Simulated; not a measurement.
All numbers below come from an electronic-structure code, DFT PBE, scalar-relativistic, plane waves, PAW. Cutoff 420 eV, Γ-centred meshes of about 0.25 Å⁻¹ or finer for metals and 0.3 Å⁻¹ for insulators (2π included), Gaussian smearing. No spin polarisation.

These are static total energies at zero pressure.

Two relaxed structures of ScGa₂As₃:

A.

```
Sc Ga As
1.0
    -2.05298    6.27941    2.96771
     2.05298   -6.27941    2.96771
     2.05298    6.27941   -2.96771
Sc Ga As
1 2 3
Direct
  0.00077 0.00077 0.00000
  0.66708 0.99711 0.66997
  0.32714 0.99711 0.33003
  0.56630 0.73950 0.82681
  0.91269 0.73950 0.17319
  0.27602 0.77602 0.50000
```

B.

```
Sc Ga As
1.0
     6.30431   -3.63821    0.00000
     6.30431    3.63821    0.00000
     0.00000    0.00000    6.65228
Sc Ga As
2 4 6
Direct
  0.16652 0.83348 0.99297
  0.83348 0.16652 0.49297
  0.49294 0.16680 0.00283
  0.83320 0.50706 0.00283
  0.16680 0.49294 0.50283
  0.50706 0.83320 0.50283
  0.51634 0.83391 0.87684
  0.16609 0.48366 0.87684
  0.81300 0.18701 0.89269
  0.83391 0.51634 0.37684
  0.48366 0.16609 0.37684
  0.18701 0.81300 0.39269
```

Question: Which form is favoured at zero pressure, and by what margin per atom?

Answer: B is lower, by 9 meV/atom. A has Sc and Ga ordered on zinc blende sites, space group Imm2 (No. 44), 25.5 Å³/atom and a gap of 1.13 eV on its mesh; B has Sc and Ga ordered on wurtzite sites, space group Cmc2_1 (No. 36), 25.4 Å³/atom and a gap of 1.30 eV. Counting As atoms around Ga and Sc (those within 1.25 times the shortest such distance or 1.15 times the sum of covalent radii), A and B both have Sc 4, Ga 4. Both come from trial cells of a structure search.

Kohn–Sham gaps at this level usually fall short of measured ones. With atoms moved at random, B came back. A had no clear such test and can be a saddle point.

Of two of the runs behind this (PBE cell relaxation; inputs of 6 to 12 atoms), the shorter needed 3 min of wall time and the longer 6.1 min, on one thread of Intel Xeon Platinum 8488C (Sapphire Rapids). Launch command: `dft run input.yaml --threads 1 --pin off --max-ram 2560MiB --backend cpu --events-out ev --progress --plain --runs-dir out`. The hosts were shared, and the program was a development build.
